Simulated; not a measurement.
Computed with an electronic-structure code, DFT PBE, scalar-relativistic, plane waves, PAW. Settings: cutoff 420 eV, Γ-centred meshes spaced at most about 0.3 Å⁻¹, and about 0.25 Å⁻¹ or finer for metals (2π included), Gaussian smearing. No spin polarisation.

Each guess is relaxed in cell and atoms at zero pressure, on a coarse mesh first where it starts far from rest and then on a converged one. The steps can't lower the symmetry of the start, but it can rise. Energies are static (0 K, no zero-point motion).

Two unrelaxed guesses for SiGe₄Pt:

A.

```yaml
crystal:
  lattice:
    - [-3.26400, 3.26400, 2.49863]
    - [3.26400, -3.26400, 2.49863]
    - [3.26400, 3.26400, -2.49863]
  atoms:
    - { symbol: Si, position: [0.00000, 0.00000, 0.00000] }
    - { symbol: Ge, position: [0.50000, 0.81558, 0.31558] }
    - { symbol: Ge, position: [0.50000, 0.18442, 0.68442] }
    - { symbol: Ge, position: [0.81558, 0.50000, 0.31558] }
    - { symbol: Ge, position: [0.18442, 0.50000, 0.68442] }
    - { symbol: Pt, position: [0.50000, 0.50000, 0.00000] }
```

B.

```yaml
crystal:
  lattice:
    - [0.00000, 3.89692, 3.89692]
    - [3.89692, 0.00000, 3.89692]
    - [3.89692, 3.89692, 0.00000]
  atoms:
    - { symbol: Si, position: [0.25000, 0.25000, 0.25000] }
    - { symbol: Ge, position: [0.12500, 0.62500, 0.62500] }
    - { symbol: Ge, position: [0.62500, 0.62500, 0.62500] }
    - { symbol: Ge, position: [0.62500, 0.12500, 0.62500] }
    - { symbol: Ge, position: [0.62500, 0.62500, 0.12500] }
    - { symbol: Pt, position: [0.00000, 0.00000, 0.00000] }
```

**Question.** Where do they end, and which end is lower?

**Answer.** A ends lower, by 277 meV/atom. A: I4/mmm at 17.7 Å³/atom → I4/mmm at 23.1 Å³/atom; B: F-43m at 19.7 Å³/atom → F-43m at 18.9 Å³/atom. Counting Ge or Si atoms around Pt (for each partner element, those within 1.25 times its shortest distance or 1.15 times the sum of covalent radii, where it is the nearest in units of that sum or under 1.3; the shortest distance is added where it is long for a bond), the end of A has Pt 6 and the end of B has Pt 12 from 3.2 Å. End of A. Conventional cell: a = 7.856 Å, c = 4.497 Å. Si is surrounded by 2 Pt at 2.25 Å; Ge has 1 Pt at 2.60 Å, 1 Ge at 2.66 Å and 4 Ge at 2.93 Å; Pt is surrounded by 2 Si at 2.25 Å and 4 Ge at 2.60 Å. End of B. Conventional cell: a = 7.686 Å. Si is surrounded by 12 Ge at 3.19 Å and 4 Pt at 3.33 Å; Ge has 6 Ge at 2.71–2.72 Å, 3 Si at 3.19 Å and 3 Pt at 3.19 Å; Pt has 12 Ge at 3.19 Å and 4 Si at 3.33 Å.

Ends held by symmetry can be saddle points. Neither end is the lowest form computed: that has space group I422 (No. 97) and lies 187 meV/atom below the better end. Even the lowest of the cells shown lies +0.32 eV/atom against the elements. Spin–orbit coupling, which can matter for Pt, is left out. Some types were kept out of the candidates beforehand, so the set may lack a known form.
